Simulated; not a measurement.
## A strain series on GaP (wurtzite): xy shear, engineering strain (angle)

GaP in the wurtzite structure, relaxed with r2SCAN in a plane-wave code, then strained (xy shear, engineering strain (angle); angles, axes as in the cell below) with the atoms relaxed again within the symmetry that is left. It is hexagonal, P6_3mc (No. 186); a = 3.842 Å, c = 6.337 Å in the conventional setting, 20.25 Å³ an atom. Ga is surrounded by 4 P at 2.36–2.37 Å; P is surrounded by 4 Ga at 2.36–2.37 Å. The cell comes from a prototype generator: it can be a known phase or a hypothetical one. Spin polarisation is off.

```
Ga P
1.0
     3.84211    0.00000    0.00000
    -1.92106    3.32737    0.00000
     0.00000    0.00000    6.33699
Ga P
2 2
Direct
  0.33333 0.66667 0.00059
  0.66667 0.33333 0.50059
  0.33333 0.66667 0.37441
  0.66667 0.33333 0.87441
```

Gaps are the least over each mesh (PBE 12×12×4, r2SCAN 12×12×4, HSE06 6×6×4 when unstrained) and the special points, which keep their unstrained names; stress is the change from the unstrained cell, compression positive.

```csv
strain (%),"gap, PBE (eV)","gap, r2SCAN (eV)","gap, HSE06 (eV)","edges, HSE06","xy stress, r2SCAN (GPa)","energy rise, r2SCAN (meV/atom)"
-1.5,1.319,1.622,2.055,Γ → M,+0.88,0.8
0.0,1.371,1.740,2.175,Γ,0.00,0.0
+2.5,1.275,1.514,1.949,Γ → M,-1.47,2.3
+2.66,1.259,1.497,–,–,-1.56,2.6
+4.51,1.075,1.302,–,–,-2.64,7.5
+5.8,0.946,1.166,1.602,Γ → M,-3.39,12.4
```

With HSE06 the edges change from Γ → M (indirect) to Γ (direct) between -1.5 and 0.0 %. With HSE06 the edges change from Γ (direct) to Γ → M (indirect) between 0.0 and +2.5 %. With r2SCAN the edges change from Γ → M (indirect) to Γ (direct) between -1.5 and 0.0 %. With r2SCAN the edges change from Γ (direct) to Γ → M (indirect) between 0.0 and +2.5 %. With PBE the edges change from Γ (direct) to Γ → M (indirect) between 0.0 and +2.5 %.

The meshes of the hybrids are coarse, so their gaps aren't converged to the digits shown.

Wall times with 4 atoms in the input: PBE single point (6 runs), 5.9 to 25 s each; r2SCAN single point (6 runs), 13 to 46 s each; HSE06 single point (4 runs), 2.2 to 4.7 min each. They ran on 2 to 4 threads of Intel Xeon Platinum 8375C (Ice Lake) or Intel Xeon at 2.7 GHz (where recorded). Launch command of the longest: `dft run input.yaml --threads 2 --pin off --max-ram 2211MiB --backend cpu --events-out ev --progress --plain --runs-dir out`. This isn't a like-for-like benchmark. Some hosts were shared with other jobs. The program was a development build.
